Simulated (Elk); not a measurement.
The nuclei carry fractional charges, and the cell as many electrons: an alchemical model of alloying.

Elk 11.2.3 (with local patches), all-electron APW+lo, PBE, scalar-relativistic bands, R·Kmax = 7.5, lmax = 8, energies extrapolated to zero smearing, Fermi–Dirac smearing of 0.054 eV, spheres of 2.30 bohr, meshes bcc 18×18×18, fcc 18×18×18, hcp 17×17×9; all structures at 12.91 Å³/atom, hcp at c/a = 1.62. For eight real non-magnetic metals such differences agreed with a second LAPW code within 2 meV/atom on the same meshes, but the meshes themselves leave up to 10 meV/atom. N(EF) comes from the interpolated density of states. The volume was set, not relaxed.

```
structure  E − E(bcc, no spin) (meV/atom)  N(EF), interpolated DOS (states/eV/atom)
      bcc                             0.0                                      0.99
      fcc                          -576.3                                      0.92
      hcp                          -749.8                                      0.61
```

Which nuclear charge gives this table?

Z = 75.42, between Re and Os. Neighbours weren't tried against these numbers.

Cost: 3 timed runs behind this needed 29 to 64 s of wall time each, on one thread of Arm Neoverse V2. Launch command: `OMP_NUM_THREADS=1 elk`. The hosts were shared with other jobs, which can slow a run.
